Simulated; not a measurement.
This input for ThSb, relaxed from a wurtzite start to space group P6_3/mmc (read at 0.02 Å) was spoiled on purpose:

```yaml
crystal:
  lattice:
    - [5.428967345008, 0.0, 0.0]
    - [-2.714483672504, 4.701623637093, 0.0]
    - [0.0, 0.0, 6.2784452569]
  atoms:
    - { symbol: Th, position: [0.6666666666667, 0.3333333333333, 0.0626] }
    - { symbol: Th, position: [0.3333333333333, 0.6666666666667, 0.5626] }
    - { symbol: Sb, position: [0.6666666666667, 0.3333333333333, 0.5626] }
    - { symbol: Sb, position: [0.3333333333333, 0.6666666666667, 0.0626] }
basis:
  ecutwfc: 420
  ecutrho_ratio: 4
kpoints:
  mp_grid: { grid: [8, 8, 6] }
hamiltonian:
  xc: pbe
  pseudopotentials: { kind: nc }
scf:
  occupations: { method: gaussian, width: 0.05 }
  max_iter: 60
output:
  forces: true
  stress: true
magnetization:
  spin_polarized: true
  spin_orbit: true
```

Launched as:
```sh
dft run input.yaml --threads 2 --pin off --max-ram 3072MiB --backend cpu --events-out ev --progress --plain --runs-dir out
```

Q: What is wrong with it?

A: Spin-orbit coupling on scalar files. Against the sound input: magnetization: {"spin_polarized": true, "spin_orbit": true}; hamiltonian.pseudopotentials: {"kind": "nc"} (the cap on iterations is only a precaution).

What the program printed:

```
Error: 2 input errors — fix all and re-run
  1. inconsistent input (magnetization.spin_orbit, magnetization.noncollinear): true requires noncollinear: true — spin–orbit coupling acts on 2-spinor wavefunctions; set both flags
  2. inconsistent input (magnetization.spin_orbit, hamiltonian.pseudopotentials.kind): true requires a fully-relativistic hamiltonian.pseudopotentials.kind (nc_fr or paw_fr), or kind: all_electron without datasets and paw, which then solves Dirac's equation on LAPW. paw_fr resolves this project's PAW files (source: dft) by j as it reads them
```

The input was refused before any iteration. It ran for 0.02 s on 2 threads of Arm Neoverse V2, with other jobs on the host, peak memory 0.03 GiB. The run before the change (PBE, 420 eV, 8×8×6 mesh) gave:

| run | P (GPa) | gap on the mesh (eV) | cell moment (μB) | largest force component (eV/Å) |
| --- | --- | --- | --- | --- |
| sound | 0.0 | metal | – | 0.000 |

This is a trial structure; measured cells of the compound in the Crystallography Open Database are in space group Fm-3m (rock salt).
